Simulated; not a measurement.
Charge transition levels of N started on an O site in wurtzite ZnO

Supercell of 96 atoms (a = 9.690 Å, b = 11.189 Å, c = 10.429 Å, α = 90.00°, β = 90.00°, γ = 90.00°), the single k point (¼, ¼, ¼) without its symmetry partners, the program with PAW and plane waves, without spin–orbit coupling. Each charge state was relaxed with PBEsol; other functionals are single points on PBEsol atoms; where several starts ran, each row takes the lowest. The valence top and gap of the host come from its small cell on a dense mesh, with the band extrema sought between the mesh points, lined up by the mean potential. Energies hold the monopole and alignment terms (assumed dielectric constant 8.3) and put the Fermi level at the host's valence top.

PBEsol (host gap 0.70 eV):

```csv
charge,energy less that of q = 0 (eV),moment (μB),nearest atoms to the placed atom or the middle of the vacant sites (Å)
0*,0.000,1.0,"Zn 1.92, Zn 1.92, Zn 1.93, Zn 1.94"
−1,0.469,0 (no spin),"Zn 1.90, Zn 1.90, Zn 1.90, Zn 1.91"
```

Where do the PBEsol transition levels lie? A level (q/q′) is [E(q′) − E(q)]/(q − q′).

Among the charges computed, from the valence top: (0/−1) at 0.47 eV (with a starred state).

HSE06 (host gap 2.53 eV):

```
charge  energy less that of q = 0 (eV)  moment (μB)  nearest atoms to the placed atom or the middle of the vacant sites (Å)
     0                           0.000          1.0                                      Zn 1.92, Zn 1.92, Zn 1.93, Zn 1.94
    −1                           1.323  0 (no spin)                                      Zn 1.90, Zn 1.90, Zn 1.90, Zn 1.91
```

Where do the HSE06 transition levels lie? A level (q/q′) is [E(q′) − E(q)]/(q − q′).

Among the charges computed, from the valence top: (0/−1) at 1.32 eV.

By HSE06 the formation energies against the elements at the valence top are 5.17 eV (q = 0), 6.50 eV (q = −1). Which of these states is stable with the Fermi level 1.90 eV above the valence top?

E(q) + q·E_F gives 5.17 eV (q = 0), 4.60 eV (q = −1), so q = −1 (charges beyond the list could lie lower).

* the charge sits partly or wholly in a band of the host, so this cell can't place a level with this state, and a match or miss with it says little.

A level within a few tenths of an eV of an edge may be shallow, or near the edge only because that functional's gap is too small. A cell of this size at one k point can't place a shallow carrier.

Semilocal functionals tend to spread a hole or an electron that a hybrid traps, and a hybrid on PBEsol atoms lacks the distortion that traps it.

By PBEsol the host's top filled band at this k point lies 0.10 eV below the valence top and its lowest empty band 0.96 eV above the conduction edge. A charge in those bands shifts the levels by as much, and the point-charge term doesn't apply to it.

In HSE06 the acceptor level of nitrogen on the oxygen site lies 1.32 eV above the valence top, near the middle of the calculated gap. This is a deep acceptor, in line with what is known of N in ZnO. Nitrogen is less electronegative than oxygen, so its 2p states lie above the O 2p states that form most of the valence top. With one valence electron fewer than oxygen, it leaves a hole in these states, consistent with the neutral moment of 1.0 μB. Ionisation from the valence band is therefore far too costly for this isolated centre to supply useful hole densities at room temperature. In n-type material it would instead capture an electron and compensate donors.

The HSE06 gap of 2.53 eV is well below experiment, probably because the standard share of exact exchange leaves the Zn 3d states too shallow and their repulsion raises the valence top. Correcting this would probably not make the acceptor shallow. Whether complexes of nitrogen with hydrogen or native defects behave differently remains open.

Wall time of the runs, where recorded: PBEsol single point (4 runs, 2 to 96 atoms), 1.5 to 24 s each on 7 to 8 threads, plus one NVIDIA GB300 GPU for 3 of the runs; PBEsol relaxation (2 runs, 96 atoms), 9.2 to 17 s each on one NVIDIA GB300 GPU, with 8 threads; HSE06 single point (6 runs, 2 to 96 atoms), 3.9 s to 14 min each on 7 to 8 threads, plus one NVIDIA GB300 GPU for 5 of the runs. They ran on 7 to 8 threads of Arm Neoverse V2 (where recorded), plus one NVIDIA GB300 GPU for 10 of the runs. The times give a sense of scale, and aren't a controlled comparison. Some machines were shared, and the program was a development build.
